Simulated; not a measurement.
Free-standing sheet of LuSeBr:

```xyz
3
Lattice="3.8701 0.0000 0.0000 -1.9351 3.3516 0.0000 0.0000 0.0000 32.0000" Properties=species:S:1:pos:R:3 pbc="T T F"
Lu    0.0000    0.0000   16.1428
Se    0.0000    2.2344   17.6669
Br    0.0000    2.2344   14.1903
```

Method: DFT PBE+D3(BJ), scalar-relativistic, plane waves, PAW. Settings: cutoff 420 eV, Γ-centred mesh 9×9×1 on the computed 3-atom cell, Gaussian smearing of 0.02 eV; no spin polarisation. No periodic images along c.

Without a field its gap is 2.39 eV.

(1) An external electric field is applied along +c with the atoms held. How do the gap, the energy and the largest force respond?

All gaps are read on the mesh alone.

Spin-orbit coupling is left out, which matters for the bands of heavy elements. The sheet is a generated trial structure of the 1H type, which may not exist. An odd k mesh misses the midpoints of the zone's edges, so a slab's gap and band edges read on it can be off.

## Answers

(1) 
```csv
field (V/Å),gap,ΔE (meV/cell),largest force (eV/Å)
-0.20,2.40 eV,-19.1,0.087
+0.10,2.38 eV,4.0,0.038
+0.20,2.37 eV,4.3,0.079
+0.35,2.36 eV,-2.1,0.141
```

The energies follow ΔE = −p·F − ½·α·F² with |p| = 0.059 e·Å and α = 0.369 e·Å²/V a cell (5.3 Å³ as a polarisability volume), for clamped atoms.

Wall-clock times with 3 atoms in the input: PBE+D3(BJ) single point (4 runs), 11 to 16 s each; PBE+D3(BJ) cell relaxation, 14 s. They ran on 2 threads of Intel Xeon Platinum 8488C (Sapphire Rapids). This isn't a like-for-like benchmark. The hosts were shared, so the times are rough. The program was a development build.
